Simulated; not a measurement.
BPt:

```xyz
2
Lattice="-1.6113 1.6113 2.2516 1.6113 -1.6113 2.2516 1.6113 1.6113 -2.2516" Properties=species:S:1:pos:R:3 pbc="T T T"
B     0.0000    0.0000    2.2516
Pt    0.0000    0.0000    0.0000
```

The cell was built by a generator and needn't be a form met in nature.

- Program: an electronic-structure code
- Task: relaxation of cell and atoms
- Functional: HSE03
- Potentials or basis: built-in PAW
- Cutoff: 420 eV (not typed: the program's choice for these potentials)
- k mesh: 6 × 6 × 6
- Occupations: fermi-dirac, width 0.05 eV
- Spin: no spin polarisation

At the start: volume 11.69 Å³/atom.

**Question.** How do energy, volume and symmetry change on relaxing?

**Answer.** It ends after 7 steps and the volume is 11.32 Å³/atom (-3.2 %); space group Fm-3m (No. 225, to 0.05 Å).

Step by step:
| step | energy change (eV) | largest force (eV/Å) | volume (Å³) |
| --- | --- | --- | --- |
| 1 | 0.0000 | 0.0000 | 23.38 |
| 2 | -0.0176 | 0.0000 | 22.37 |
| 3 | -0.0203 | 0.0000 | 22.65 |
| 4 | -0.0205 | 0.0000 | 22.65 |
| 5 | -0.0207 | 0.0000 | 22.64 |
| 6 | -0.0207 | 0.0000 | 22.64 |
| 7 | -0.0201 | 0.0000 | 22.64 |

Final structure:
```
B Pt
1.0
    -1.58771    1.58771    2.24535
     1.58771   -1.58771    2.24535
     1.58771    1.58771   -2.24535
B Pt
1 1
Direct
  0.50000 0.50000 0.00000
  0.00000 0.00000 0.00000
```

Caveat: the k mesh is coarse (spacing up to 0.46 Å⁻¹), so the values aren't converged, least of all with exact exchange; the plane-wave basis is chosen anew once the cell has moved, so the energies of steps on either side of that aren't comparable; the PAW data sets come from PBE, with cores solved anew for the run's functional, which leaves a small shift of forces and pressure.

Cost: the HSE03 cell relaxation behind this (2 atoms in its input) took 3.3 min on one NVIDIA H100 GPU, with 2 threads of AMD EPYC 7R13 (Zen 3). The host was shared, so the time is rough. The program was a development build.
